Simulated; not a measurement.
## Structure optimisation: nickel, A15

All numbers below come from DFT, PBEsol, plane waves (420 eV) with PAW, scalar-relativistic. The PAW files were generated under PBE, with cores re-solved for the functional.

k-point mesh 6×6×6, Fermi-Dirac smearing 0.1 eV, no spin polarisation. Cell and atoms relax.

Starting structure:

```
Ni
1.0
     4.43981    0.00000    0.00000
     0.00000    4.43981    0.00000
     0.00000    0.00000    4.43981
Ni
8
Direct
  0.00000 0.00000 0.00000
  0.50000 0.50000 0.50000
  0.25000 0.00000 0.50000
  0.75000 0.00000 0.50000
  0.50000 0.25000 0.00000
  0.50000 0.75000 0.00000
  0.00000 0.50000 0.25000
  0.00000 0.50000 0.75000
```

**Question.** What cell does the relaxation end in?

**Answer.** Pm-3n with a = 4.391 Å; 10.58 Å³ per atom against 10.94 at the start (-3.3 %).

**Question.** How much energy does the relaxation gain?

**Answer.** 7.8 meV per atom.

Spin polarisation is off here; a magnetic state may lie lower.

Cost: the PBEsol relaxation behind this (8 atoms in its input) needed 12 s on 4 threads of Arm Neoverse V1, with a peak memory of 0.53 GiB. The host was shared with other jobs. The program was a development build.
